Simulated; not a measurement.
Runs of the program on CoP. Symmetry: P4/mmm, No. 123, tetragonal system. Conventional cell: a = 2.739 Å, b = 2.739 Å, c = 2.960 Å, α = 90.00°, β = 90.00°, γ = 90.00°. Co (site symmetry 4/mmm) is surrounded by 8 P at 2.44 Å and 4 Co at 2.74 Å. P (site symmetry 4/mmm) has 8 Co at 2.44 Å and 4 P at 2.74 Å as nearest neighbours. The cell was built by a generator and needn't be a form met in nature.

```csv
level,U,hubbard projectors,double counting,gap on the mesh (eV),pressure (GPa),moment (μB)
r2SCAN+U,Co d U = 5 eV,ortho-atomic (the default),fll (the default),none,19.1,1.43
r2SCAN,-,-,-,none,(b),1.06
r2SCAN+U,Co d U = 2 eV,ortho-atomic (the default),fll (the default),none,6.1,1.33
r2SCAN+U,Co d U = 6 eV,ortho-atomic (the default),fll (the default),none,43.8,1.76
r2SCAN+U,Co d U = 3 eV,ortho-atomic (the default),fll (the default),none,(a),1.36
```

Alike in all rows: task projected density of states; potentials or basis built-in PAW; spin collinear, ferromagnetic start; cell as given; k mesh 10 × 10 × 9; cutoff (eV) 500; smearing fermi-dirac 0.05 eV.

Q: Estimate the missing entries.

A: (a) 7.8; (b) 0.9.

Caveats: the magnetic or orbital state may not be the lowest; a cell with one magnetic atom can't hold antiferromagnetic order, which such compounds often take; the PAW data sets come from PBE, with cores solved anew for the run's functional, which leaves a small shift of forces and pressure; the U is typed as a test and isn't derived for this compound (some runs); the pressure on the cell as given is tens of GPa (some runs).

A gap of «none» marks a metal or a gap under the smearing width.

Cost: 5 timed runs behind this (inputs of 2 atoms) took 19 s to 2.7 min of wall time each (median 24 s), on 2 threads of Arm Neoverse V1. Launch command: `dft run input.yaml --threads 2 --pin off --max-ram 5632MiB --backend cpu --events-out ev --progress --plain --runs-dir out`. The hosts were shared, so the times are rough. The program was a development build.
